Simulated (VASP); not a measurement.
A run of VASP 6.6.1 is set up as follows.

File INCAR:

```
SYSTEM = Te2Pt
ALGO = Normal ; DIPOL = 0.5 0.5 0.500
EDIFF = 1E-7 ; ENCUT = 520
GGA = PE ; IDIPOL = 3
ISIF = 2 ; ISMEAR = 0
IVDW = 12 ; LASPH = .True.
LCHARG = .False. ; LDIPOL = .True.
LREAL = .False. ; LWAVE = .False.
NBANDS = 18 ; NELM = 80
PREC = Accurate ; SIGMA = 0.02
```

File KPOINTS:

```
k-points
0
Gamma
  9 9 1
  0 0 0
```

File POSCAR:

```
Te2Pt
1.0
    3.9733046888      0.0000000000      0.0000000000
   -1.9866523444      3.4409827975      0.0000000000
    0.0000000000      0.0000000000     32.0000000000
Pt Te
1 2
Direct
    0.0000000000      0.0000000000      0.5000000000
    0.3333333333      0.6666666667      0.5440119380
    0.6666666667      0.3333333333      0.4559880620
```

Potentials or basis: VASP PAW PBE potentials, release 64 (Pt, Te).

Launch:

```bash
$ cat potpaw_PBE.64/Pt/POTCAR potpaw_PBE.64/Te/POTCAR > POTCAR
$ mpirun -np 1 vasp_std > vasp.out
```

Task: Estimate the band gap on the k mesh.

Result: 0.67 eV, indirect (least direct gap 1.15 eV).

Task: Estimate the largest force.

Result: 0.021 eV/Å.

Task: What does it give for the dispersion energy per atom?

Result: -0.346 eV.

Forces in eV/Å, atoms in the order of the input:
```
Pt   0.000  0.000  0.000
Te   0.000  0.000 -0.021
Te   0.000  0.000  0.021
```

Caveat: spin-orbit coupling is left out, which moves the levels of the heavy elements.

The PBE+D3(BJ) single point behind this (3 atoms in its input) took 3 min on one MPI rank of Intel Xeon Platinum 8488C (Sapphire Rapids). The host was shared with other jobs, which can slow a run.
